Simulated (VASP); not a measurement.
# BaZrO₃: training a force field on the fly

BaZrO₃, Pm-3m (no. 221), 40 atoms in the cell. PBE, machine-learned force field trained on the fly; PAW potentials Ba_sv, Zr_sv, O (PBE set).

## Input

INCAR.step1:
```
SYSTEM = BaZrO3
  ALGO = Fast
  ANDERSEN_PROB = 0.1
  EDIFF = 1E-5
  ENCUT = 450
  IBRION = 0
  ISIF = 2
  ISMEAR = 0
  ISYM = 0
  LCHARG = .FALSE.
  LREAL = Auto
  LWAVE = .FALSE.
  MDALGO = 1
  ML_CTIFOR = 1E-6
  ML_ICRITERIA = 0
  ML_LMLFF = .TRUE.
  ML_MODE = train
  ML_NMDINT = 1
  NELM = 100
  NELMIN = 4
  NSW = 80
  POTIM = 2.0
  PREC = Normal
  RANDOM_SEED = 69512 0 0
  SIGMA = 0.05
  TEBEG = 750
```

INCAR.step2:
```
SYSTEM = BaZrO3
  ALGO = Fast
  EDIFF = 1E-5
  ENCUT = 450
  IBRION = 0
  ISIF = 2
  ISMEAR = 0
  ISYM = 0
  LANGEVIN_GAMMA = 10 10 10
  LCHARG = .FALSE.
  LREAL = Auto
  LWAVE = .FALSE.
  MDALGO = 3
  ML_CTIFOR = 0.02
  ML_LMLFF = .TRUE.
  ML_MODE = train
  NELM = 100
  NELMIN = 4
  NSW = 1500
  POTIM = 2.0
  PREC = Normal
  RANDOM_SEED = 295989 0 0
  SIGMA = 0.05
  TEBEG = 450
  TEEND = 938
```

INCAR.step3:
```
SYSTEM = BaZrO3
  ALGO = Fast
  EDIFF = 1E-5
  ENCUT = 450
  ISMEAR = 0
  ISYM = 0
  LCHARG = .FALSE.
  LREAL = Auto
  LWAVE = .FALSE.
  ML_LMLFF = .TRUE.
  ML_MODE = refit
  NELM = 100
  NELMIN = 4
  PREC = Normal
  SIGMA = 0.05
```

INCAR.step4:
```
SYSTEM = BaZrO3
  ENCUT = 450
  IBRION = -1
  ISMEAR = 0
  ISYM = 0
  LCHARG = .FALSE.
  LWAVE = .FALSE.
  ML_LMLFF = .TRUE.
  ML_MODE = run
  NSW = 0
  NWRITE = 2
  PREC = Normal
  SIGMA = 0.05
```

INCAR.step5:
```
SYSTEM = BaZrO3
  ALGO = Fast
  EDIFF = 1E-5
  ENCUT = 450
  ISMEAR = 0
  ISYM = 0
  LCHARG = .FALSE.
  LREAL = Auto
  LWAVE = .FALSE.
  NELM = 100
  NELMIN = 4
  PREC = Normal
  SIGMA = 0.05
```

INCAR.step6:
```
SYSTEM = BaZrO3
  EDIFFG = -2E-4
  ENCUT = 450
  IBRION = 2
  ISIF = 2
  ISMEAR = 0
  ISYM = 0
  LCHARG = .FALSE.
  LWAVE = .FALSE.
  ML_LMLFF = .TRUE.
  ML_MODE = run
  NSW = 300
  NWRITE = 0
  PREC = Normal
  SIGMA = 0.05
```

INCAR.step9, as INCAR.step6 but for:
```
- EDIFFG = -2E-4
- IBRION = 2
- NSW = 300
+ IBRION = 6
+ NFREE = 2
+ NSW = 1
+ PHON_LMC = .TRUE.
+ PHON_NSTRUCT = -1
+ POTIM = 0.01
```

KPOINTS:
```
k-points
0
Gamma
  1 1 1
```

POSCAR.step1:
```
BaZrO3
1.0
    8.3826800000      0.0000000000      0.0000000000
    0.0000000000      8.3826800000      0.0000000000
    0.0000000000      0.0000000000      8.3826800000
Ba Zr O
8 8 24
Direct
   -0.0001137700     -0.0049532700      0.0035919800
    0.0135139600     -0.0035536800      0.5009662300
   -0.0039153800      0.5003921300     -0.0057331700
    0.0034606900      0.4967930600      0.4916023200
    0.5006063700      0.0018815600     -0.0025286600
    0.5019667000     -0.0012609700      0.5060955200
    0.5016461400      0.5047415500      0.0009931500
    0.5048848300      0.4971355400      0.4978276500
    0.2500410100      0.2572603900      0.2451924500
    0.2422884400      0.2496139400      0.7499011300
    0.2654931700      0.7544916300      0.2470082200
    0.2547424800      0.7457567500      0.7464434200
    0.7442178300      0.2477157100      0.2607404700
    0.7530416100      0.2616292200      0.7481798200
    0.7567901300      0.7542727000      0.2447853400
    0.7482403600      0.7537926500      0.7470875100
    0.2470461300      0.2450160400      0.0048788600
    0.2525924100      0.2502190600      0.4980647700
    0.2573137300      0.7497109300      0.0056252500
    0.2595496400      0.7468144700      0.5043328900
    0.7435674000      0.2532951700      0.0004663400
    0.7401561200      0.2460400000      0.4941421700
    0.7531464700      0.7536298600     -0.0038930500
    0.7532242300      0.7446031000      0.4978128600
    0.2484452800     -0.0061379200      0.2587972200
    0.2529187500      0.0089279200      0.7514454200
    0.2458358300      0.4960490200      0.2467725500
    0.2557969400      0.4969520100      0.7534951300
    0.7490972100      0.0017107400      0.2540916100
    0.7521039800      0.0056829900      0.7560623900
    0.7531978300      0.5055849700      0.2499433600
    0.7458680400      0.4946561700      0.7494294000
   -0.0022867100      0.2506857700      0.2565121800
    0.0007518900      0.2526126000      0.7515475500
    0.0054944800      0.7485507800      0.2589965300
   -0.0056546100      0.7455211600      0.7478494300
    0.5165692000      0.2577325900      0.2570562600
    0.5010078500      0.2420430500      0.7486768000
    0.4917899200      0.7539337000      0.2333905300
    0.4992397100      0.7457589600      0.7422336300
```

Commands (each step's output is kept before the next begins):
```
cat potpaw_PBE.64/Ba_sv/POTCAR potpaw_PBE.64/Zr_sv/POTCAR potpaw_PBE.64/O/POTCAR > POTCAR
cp INCAR.step1 INCAR
cp POSCAR.step1 POSCAR
mpirun -np 8 vasp_gam > vasp.out
cp ML_ABN ../ML_AB
cp CONTCAR POSCAR
cp ../ML_AB ML_AB
cp INCAR.step2 INCAR
mpirun -np 8 vasp_gam > vasp.out
cp ML_ABN ../ML_AB
cp CONTCAR POSCAR
cp ../ML_AB ML_AB
cp INCAR.step3 INCAR
mpirun -np 8 vasp_gam > vasp.out
cp ML_FFN ../ML_FF
cp ../ML_FF ML_FF
rm ML_AB
cp INCAR.step4 INCAR
mpirun -np 8 vasp_gam > vasp.out
cp INCAR.step5 INCAR
mpirun -np 8 vasp_gam > vasp.out
cp INCAR.step6 INCAR
mpirun -np 8 vasp_gam > vasp.out
cp CONTCAR ../POSCAR.min
cp CONTCAR POSCAR
cp INCAR.step5 INCAR
mpirun -np 8 vasp_gam > vasp.out
cp INCAR.step4 INCAR
mpirun -np 8 vasp_gam > vasp.out
cp INCAR.step9 INCAR
mpirun -np 8 vasp_gam > vasp.out
cp DYNMATFULL ../DYNMATFULL
```

## Result

- Force error of the fit (eV/Å): 0.042
- Energy error of the fit (eV/atom): 0.0006
- DFT steps: 158

The training runs are MD at 450 to 938 K, 3.2 ps in all.

Between the last frame of the training run and the structure relaxed on the force field, the force field gives 4.951 eV and DFT 4.879 eV.

So the force field is off by 0.07 eV there.

ML_LOGFILE.step1:
```
# STATUS This line describes the overall status of each step.
# STATUS
# STATUS nstep ..... MD time step or input structure counter
# STATUS state ..... One-word description of step action
# STATUS             - "accurate"  (1) : Errors are low, force field is used
# STATUS             - "threshold" (2) : Errors exceeded threshold, structure is sampled from ab initio
# STATUS             - "learning"  (3) : Stored configurations are used for training force field
# STATUS             - "critical"  (4) : Errors are high, ab initio sampling and learning is enforced
# STATUS             - "predict"   (5) : Force field is used in prediction mode only, no error checking
# STATUS             - "predfast"  (6) : Prediction mode only, no error checking, no error estimates
# STATUS             - "interval"  (7) : Errors exceeded threshold, but too close to last sampling (ML_NMDINT)
# STATUS is ........ Integer representation of above one-word description (integer in parenthesis)
# STATUS doabin .... Perform ab initio calculation (T/F)
# STATUS iff ....... Force field available (T/F, False after startup hints to possible convergence problems)
[... 34 lines left out ...]
BEEF                   77   2.20111739E-05   3.80222674E-02   1.58549925E-02   1.00000000E-06   5.84708002E-01   3.86389001E-01
BEEF                   78   2.17741692E-05   3.67058252E-02   1.54595684E-02   1.00000000E-06   5.75289673E-01   3.78414350E-01
BEEF                   79   2.17140221E-05   3.49743906E-02   1.52256781E-02   1.00000000E-06   5.67464705E-01   3.72822489E-01
BEEF                   80   2.16232341E-05   3.31534767E-02   1.50893405E-02   1.00000000E-06   5.57607627E-01   3.70628038E-01
ERR                    77   7.62804827E-03   4.29124431E-01   6.89706665E+00
ERR                    78   7.58641469E-03   4.29318552E-01   6.91335552E+00
ERR                    79   7.63748623E-03   4.29392034E-01   6.94401183E+00
ERR                    80   7.64868814E-03   4.30565309E-01   6.98687018E+00
```

ML_LOGFILE.step2:
```
# STATUS This line describes the overall status of each step.
# STATUS
# STATUS nstep ..... MD time step or input structure counter
# STATUS state ..... One-word description of step action
# STATUS             - "accurate"  (1) : Errors are low, force field is used
# STATUS             - "threshold" (2) : Errors exceeded threshold, structure is sampled from ab initio
# STATUS             - "learning"  (3) : Stored configurations are used for training force field
# STATUS             - "critical"  (4) : Errors are high, ab initio sampling and learning is enforced
# STATUS             - "predict"   (5) : Force field is used in prediction mode only, no error checking
# STATUS             - "predfast"  (6) : Prediction mode only, no error checking, no error estimates
# STATUS             - "interval"  (7) : Errors exceeded threshold, but too close to last sampling (ML_NMDINT)
# STATUS is ........ Integer representation of above one-word description (integer in parenthesis)
# STATUS doabin .... Perform ab initio calculation (T/F)
# STATUS iff ....... Force field available (T/F, False after startup hints to possible convergence problems)
[... 34 lines left out ...]
BEEF                 1497   7.31327964E-06   3.71414461E-02   1.50299742E-02   3.32438853E-02   6.45299305E-01   4.61668190E-01
BEEF                 1498   7.22535154E-06   3.80981976E-02   1.49370850E-02   3.32438853E-02   6.36692057E-01   4.57136946E-01
BEEF                 1499   7.20115835E-06   3.83580193E-02   1.48929224E-02   3.32438853E-02   6.26555850E-01   4.53325645E-01
BEEF                 1500   6.70444025E-06   3.58660389E-02   1.42951664E-02   3.32780252E-02   5.08955132E-01   3.73208933E-01
ERR                  1293   9.59713940E-04   5.37238967E-02   9.24308389E-01
ERR                  1394   9.77974413E-04   5.42076691E-02   9.20376708E-01
ERR                  1477   9.93502139E-04   5.40533000E-02   9.07304282E-01
ERR                  1500   1.00841311E-03   5.43582895E-02   9.05024764E-01
```

ML_LOGFILE.step3:
```
# STATUS This line describes the overall status of each step.
# STATUS
# STATUS nstep ..... MD time step or input structure counter
# STATUS state ..... One-word description of step action
# STATUS             - "accurate"  (1) : Errors are low, force field is used
# STATUS             - "threshold" (2) : Errors exceeded threshold, structure is sampled from ab initio
# STATUS             - "learning"  (3) : Stored configurations are used for training force field
# STATUS             - "critical"  (4) : Errors are high, ab initio sampling and learning is enforced
# STATUS             - "predict"   (5) : Force field is used in prediction mode only, no error checking
# STATUS             - "predfast"  (6) : Prediction mode only, no error checking, no error estimates
# STATUS             - "interval"  (7) : Errors exceeded threshold, but too close to last sampling (ML_NMDINT)
# STATUS is ........ Integer representation of above one-word description (integer in parenthesis)
# STATUS doabin .... Perform ab initio calculation (T/F)
# STATUS iff ....... Force field available (T/F, False after startup hints to possible convergence problems)
[... 20 lines left out ...]
# BEEF bee_ave_stress ... Bayesian error estimate of stresses (average) (kB)
# BEEF              nstep       bee_energy    bee_max_force    bee_ave_force        threshold   bee_max_stress   bee_ave_stress
# BEEF                  2                3                4                5                6                7                8
# SPRSC This line shows the results of sparsification regarding the number
# SPRSC of reference structures and local reference configurations.
# SPRSC
STATUS                  0  learning  3      T      F         0         0
STATUS                  1  accurate  1      F      T         1         1
SPRSC                   0       157       157 Ba       276       276 Zr       224       224 O        852       852
ERR                     0   6.29561306E-04   4.18023927E-02   7.24909487E-01
```

VASP 6.6.1 took 4093 s on 8 cores (AMD EPYC 7R43 (Zen 3)), a shared host.
